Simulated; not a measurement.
## RbYGa: relaxation

input.yaml:

```yaml
crystal:
  lattice:
    - [7.79159229, 0.04131082, 0.04444749]
    - [0.02811128, 5.33004975, -0.02328858]
    - [0.04870985, -0.03750518, 8.56684347]
  atoms:
    - { symbol: Rb, position: [0.572665, 0.253305, 0.162357] }
    - { symbol: Rb, position: [0.940644, 0.754338, 0.647015] }
    - { symbol: Rb, position: [0.070114, 0.246218, 0.323292] }
    - { symbol: Rb, position: [0.443556, 0.788877, 0.854413] }
    - { symbol: "Y", position: [0.201472, 0.243183, 0.946552] }
    - { symbol: "Y", position: [0.313141, 0.781621, 0.460637] }
    - { symbol: "Y", position: [0.677509, 0.268247, 0.541541] }
    - { symbol: "Y", position: [0.782022, 0.754626, 0.038955] }
    - { symbol: Ga, position: [0.584922, 0.227036, 0.833241] }
    - { symbol: Ga, position: [0.886125, 0.787705, 0.302919] }
    - { symbol: Ga, position: [0.129421, 0.199702, 0.650329] }
    - { symbol: Ga, position: [0.37715, 0.718075, 0.173646] }
kpoints:
  mp_grid: { grid: [3, 4, 2], shift: [0.0, 0.5, 0.0] }
magnetization:
  spin_polarized: false
scf:
  occupations: { method: methfessel_paxton, width: 0.023 }
  lower_state_search: "off"
hamiltonian:
  pseudopotentials: { kind: paw }
  xc: r2scan
basis:
  ecutwfc: 500
  fft_grid_basis: typed
relax:
  max_steps: 80
  cell: { p_target: 20.0 }
  f_tol: 0.03
output:
  forces: true
  stress: true
  eigenvalues: true
  populations: true
  elf: true
  write_potential: true
  volumetric_format: npy
  dos:
    e_range: [-12, 8]
    de: 0.05
    projected: { site_lists: { Ga: [Ga], Rb: [Rb], "Y": ["Y"] } }
    method: { smearing: { sigma: 0.1, scheme: gaussian } }
  bader: false
checkpoint:
  read: saved_state
```

Run with:

```bash
dft run input.yaml --threads 2 --pin off --max-ram 2560MiB --backend cpu --events-out ev --progress --plain --runs-dir out
```

Origin of the cell: a known structure type with other elements, at an estimated volume, so it need not be a known compound.

The saved state is a converged single point of the same cell.

Steps («new basis» is an SCF on plane waves selected anew at the same cell):

| step | ΔH (meV/atom) | max force component (eV/Å) | P (GPa) | volume (Å³) | SCF iterations | step was |
| --- | --- | --- | --- | --- | --- | --- |
| 1 | 0.0 | 3.064 | 9.65 | 355.75 | 9 | accepted |
| 2 | -415.8 | 1.778 | 11.77 | 322.85 | 10 | accepted |
| 3 | -697.9 | 1.233 | 14.43 | 297.90 | 10 | accepted |
| 4 | -907.1 | 1.297 | 17.00 | 279.33 | 9 | accepted |
| 5 | -1081.1 | 1.350 | 19.41 | 265.87 | 10 | accepted |
| 6 | -1246.5 | 1.454 | 20.90 | 257.75 | 9 | accepted |
| 7 | -1362.9 | 1.448 | 21.81 | 254.30 | 9 | accepted |
| 8 | -1422.5 | 0.921 | 21.82 | 254.45 | 9 | accepted |
| 9 | -1461.4 | 0.489 | 21.63 | 256.04 | 10 | accepted |
| 10 | -1477.3 | 0.365 | 20.81 | 257.52 | 10 | accepted |
| 11 | -1489.3 | 0.218 | 19.58 | 259.59 | 9 | accepted |
| 12 | -1489.8 | 0.392 | 20.28 | 257.81 | 10 | accepted |
| 13 | -1496.6 | 0.338 | 20.21 | 257.92 | 10 | accepted |
| 14 | -1501.5 | 0.414 | 19.88 | 258.43 | 9 | accepted |
| 15 | -1507.8 | 0.169 | 19.72 | 258.59 | 9 | accepted |
| 16 | -1508.5 | 0.280 | 19.88 | 256.59 | 8 | accepted |
| 17 | -1514.4 | 0.100 | 19.84 | 257.35 | 9 | accepted |
| 18 | -1515.7 | 0.078 | 20.03 | 256.90 | 10 | accepted |
| 19 | -1516.0 | 0.038 | 20.05 | 256.73 | 7 | accepted |
| 20 | -1516.1 | 0.009 | 20.04 | 256.83 | 8 | accepted |
| 21 | -1516.1 | 0.016 | 20.01 | 256.91 | 8 | accepted |
| 22 | -1515.4 | 0.016 | 19.99 | 256.91 | 9 | new basis |

Before:

Space group P1 (No. 1); the run's cell has a = 7.792 Å, b = 5.330 Å, c = 8.567 Å, α = 90.50°, β = 89.35°, γ = 89.40°. Shortest distances: Ga–Y 2.42 Å, Ga–Rb 2.60 Å, Rb–Y 3.09 Å.

The relaxed structure.

Space group Pm (No. 6); the run's cell has a = 5.703 Å, b = 5.285 Å, c = 8.754 Å, α = 90.00°, β = 76.87°, γ = 90.00°. Shortest distances: Rb–Rb 2.85 Å, Ga–Y 2.86 Å, Rb–Y 2.89 Å, Ga–Rb 3.06 Å, Ga–Ga 3.10 Å, Y–Y 3.57 Å.

```yaml
crystal:
  lattice:
    - [5.65097, 0.00605, 0.76536]
    - [-0.00579, 5.28461, 0.00129]
    - [0.82711, -0.00145, 8.71483]
  atoms:
    - { symbol: Rb, position: [0.49272, 0.25192, 0.24578] }
    - { symbol: Rb, position: [0.99240, 0.75191, 0.74233] }
    - { symbol: Rb, position: [0.99368, 0.25191, 0.24267] }
    - { symbol: Rb, position: [0.49142, 0.75191, 0.74643] }
    - { symbol: Y, position: [0.27256, 0.25191, 0.92160] }
    - { symbol: Y, position: [0.27349, 0.75192, 0.42218] }
    - { symbol: Y, position: [0.72945, 0.25191, 0.56670] }
    - { symbol: Y, position: [0.73065, 0.75191, 0.06725] }
    - { symbol: Ga, position: [0.78357, 0.25190, 0.88845] }
    - { symbol: Ga, position: [0.78409, 0.75191, 0.38877] }
    - { symbol: Ga, position: [0.21698, 0.25191, 0.60121] }
    - { symbol: Ga, position: [0.21774, 0.75191, 0.10151] }
```

```
Enthalpy lowered by     : 1515.4 meV/atom
Volume change           : -27.78 %
Final pressure          : 19.99 GPa
Relaxation steps listed : 22
```

Caveats: the k mesh is coarse if the cell is a metal.

Time: 30 min on 2 threads of Arm Neoverse V1, on a shared host, peak memory 1.5 GiB, from a saved density.
